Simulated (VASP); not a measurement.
Here is a VASP 6.6.1 calculation.

Contents of INCAR:

```
SYSTEM = ZrB3
  PREC = Accurate
  ENCUT = 520
  EDIFF = 1E-6
  ISMEAR = 0
  SIGMA = 0.1
  LREAL = .FALSE.
  LASPH = .TRUE.
  NELM = 100
  ALGO = Normal
  ISIF = 2
  LWAVE = .FALSE.
  LCHARG = .TRUE.
  GGA = PE
  LELF = .TRUE.
  LVHAR = .TRUE.
  NBANDS = 31
```

Contents of KPOINTS:

```
Automatic mesh
0
G
  6 6 4
  0 0 0
```

File POSCAR:

```
ZrB3
1.0
    4.5766734706      0.0000000000      0.0000000000
   -2.2883367353      3.9635154903      0.0000000000
    0.0000000000      0.0000000000      4.1345544708
Zr B
2 6
Direct
    0.0000000000      0.0000000000      0.0000000000
    0.0000000000      0.0000000000      0.5000000000
    0.3115000000      0.3115000000      0.2500000000
    0.0000000000      0.3115000000      0.7500000000
    0.6885000000      0.0000000000      0.2500000000
    0.6885000000      0.6885000000      0.7500000000
    0.0000000000      0.6885000000      0.2500000000
    0.3115000000      0.0000000000      0.7500000000
```

Potentials or basis: VASP PAW PBE potentials, release 64 (Zr_sv, B).

Command:

```sh
$ cat potpaw_PBE.64/Zr_sv/POTCAR potpaw_PBE.64/B/POTCAR > POTCAR
$ mpirun -np 1 vasp_std > vasp.out
```

**Question.** Predict the pressure.

**Answer.** 170.2 GPa.

**Question.** Estimate the largest force.

**Answer.** 14.432 eV/Å.

**Question.** What does it give for the band gap on the k mesh?

**Answer.** None (metal or under the smearing width).

Stress tensor (GPa, compression positive):
```
115.07   0.00   0.00
  0.00 115.07   0.00
  0.00   0.00 280.49
```

Caveat: the k mesh is coarse (spacing up to 0.38 Å⁻¹), so the values aren't converged; the pressure on the cell as given is tens of GPa; forces of over 1 eV/Å show positions far from the minimum, so gaps and moduli don't describe the material at rest.

Time and hardware: the PBE single point behind this (8 atoms in its input) took 29 s (wall time) on one MPI rank of AMD EPYC 9R45 (Zen 5). The host was shared, so the time is rough.
